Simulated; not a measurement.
Theory: DFT PBE, scalar-relativistic, plane waves, PAW. Cutoff 420 eV, Γ-centred meshes of about 0.25 Å⁻¹ or finer for metals and 0.3 Å⁻¹ for insulators (2π included), Gaussian smearing. No spin polarisation.

All energies are static (0 K, no zero-point motion).

Two forms of TlPdN were relaxed alike.

A.

```
CELL_PARAMETERS angstrom
-1.85695 2.92099 2.97665
1.85695 -2.92099 2.97665
1.85695 2.92099 -2.97665
ATOMIC_POSITIONS crystal
Tl 0.00000 0.00000 0.00000
Pd 0.50000 0.50000 0.00000
N 0.50000 0.00000 0.50000
```

B.

```
CELL_PARAMETERS angstrom
3.75948 0.00000 0.00000
0.00000 6.18927 0.00000
0.00000 0.00000 5.04072
ATOMIC_POSITIONS crystal
Tl 0.00000 0.14324 0.44957
Tl 0.50000 0.85676 0.94957
Pd 0.50000 0.55746 0.45000
Pd 0.00000 0.44254 0.95000
N 0.50000 0.40386 0.09428
N 0.00000 0.59614 0.59428
```

Question: Which form is favoured at zero pressure, and by what margin per atom?

Answer: A is lower, by 61 meV/atom. A has space group Immm (No. 71), 21.5 Å³/atom and no gap on its mesh; B has space group Pmn2_1 (No. 31), 19.5 Å³/atom and no gap. Counting N atoms around Pd and Tl (those within 1.25 times the shortest such distance or 1.15 times the sum of covalent radii; a plus sign parts nearer from farther groups; the shortest distance is added where it is long for a bond), A has Tl 2+4 from 2.9 Å, Pd 2 and B has Tl 3+1 from 2.9 Å, Pd 3. The lower one is the more open, so pressure narrows the difference. Even the lower one lies +0.62 eV/atom against the reference forms of the elements (uncorrected), so neither is stable at this level. In A, Tl is surrounded by 2 N at 2.92 Å, 2 Pd at 2.98 Å, 4 Pd at 3.46 Å, 4 N at 3.51 Å and 2 Tl at 3.71 Å; around Pd lie 2 N at 1.86 Å, 2 Tl at 2.98 Å and 4 Tl at 3.46 Å; N has 2 Pd at 1.86 Å, 2 Tl at 2.92 Å and 4 Tl at 3.51 Å. In B, Tl has 3 N at 2.90–3.06 Å, 4 Pd at 3.13–3.18 Å and 1 N at 3.46 Å; Pd is surrounded by 3 N at 2.03 Å and 4 Tl at 3.13–3.18 Å; N is surrounded by 3 Pd at 2.03 Å and 3 Tl at 2.90–3.06 Å. Both come from trial cells of a structure search, whose lowest cell (Pmma, 20.5 Å³/atom) lies 0.33 eV/atom below the lower of the two.

These runs have no spin–orbit coupling, which can matter for Tl. Trial moments fell under 0.15 μB along the way in Immm and Pmn2_1; another start might hold them. Cells relaxed within their symmetry can be saddle points. Some candidate types were left out of the draw beforehand, so a known form may be missing.

Wall times, where recorded: PBE single point (4 runs, 3 to 6 atoms), 10 to 57 s each; PBE cell relaxation (3 runs, 3 to 12 atoms), 85 s to 8.2 min each. They ran on one thread of Arm Neoverse V2. Launch command: `dft run input.yaml --threads 1 --pin off --max-ram 2560MiB --backend cpu --events-out ev --progress --plain --runs-dir out`. Each time covers all that its run computed. The hosts were shared, and the program was a development build.
